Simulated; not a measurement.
Li3Sb:

```
Li Sb
1.0
     4.85262    0.00000    0.00000
    -2.42631    4.20249    0.00000
     0.00000    0.00000    5.31163
Li Sb
3 1
Cartesian
  0.0000 0.0000 2.6558
  0.0000 2.8017 0.0000
  2.4263 1.4008 0.0000
  0.0000 0.0000 0.0000
```

The cell was built by a generator and needn't be a form met in nature.

Base run:

```yaml
Program: an electronic-structure code
Functional: PBEsol
Potentials_or_basis: built-in PAW
Cutoff: 420 eV
Density_cutoff: 1680 eV
k_mesh: 5 × 5 × 4
Occupations: fermi-dirac, width 0.05 eV
Spin: no spin polarisation
```

Its results: band gap on the k mesh 1.04 eV, indirect (least direct gap 1.22 eV); pressure -0.4 GPa.

Task: The run is repeated on the same cell with these changes: functional from PBEsol to PBE. What comes out?

Result: Band gap on the k mesh 1.13 eV, indirect (least direct gap 1.33 eV); pressure 0.0 GPa.

PBE binds less tightly than PBEsol, so the same cell stands under more pressure.

Caveats: the k mesh misses the band edges, so the gap on the mesh is wider than the one along the path; spin-orbit coupling is left out, which moves the levels of the heavy elements; the PAW data sets come from PBE, with cores solved anew for the run's functional, which leaves a small shift of forces and pressure (some runs).

Not every run made on this cell is shown here.

Wall time of the runs with 4 atoms in the input: PBE band structure, 3.4 s; PBEsol band structure, 5 s. They ran on 2 threads of Arm Neoverse V2. Launch command: `dft run input.yaml --threads 2 --pin off --max-ram 5632MiB --backend cpu --events-out ev --progress --plain --runs-dir out`. Each time covers all that its run computed. The hosts were shared, and the program was a development build.
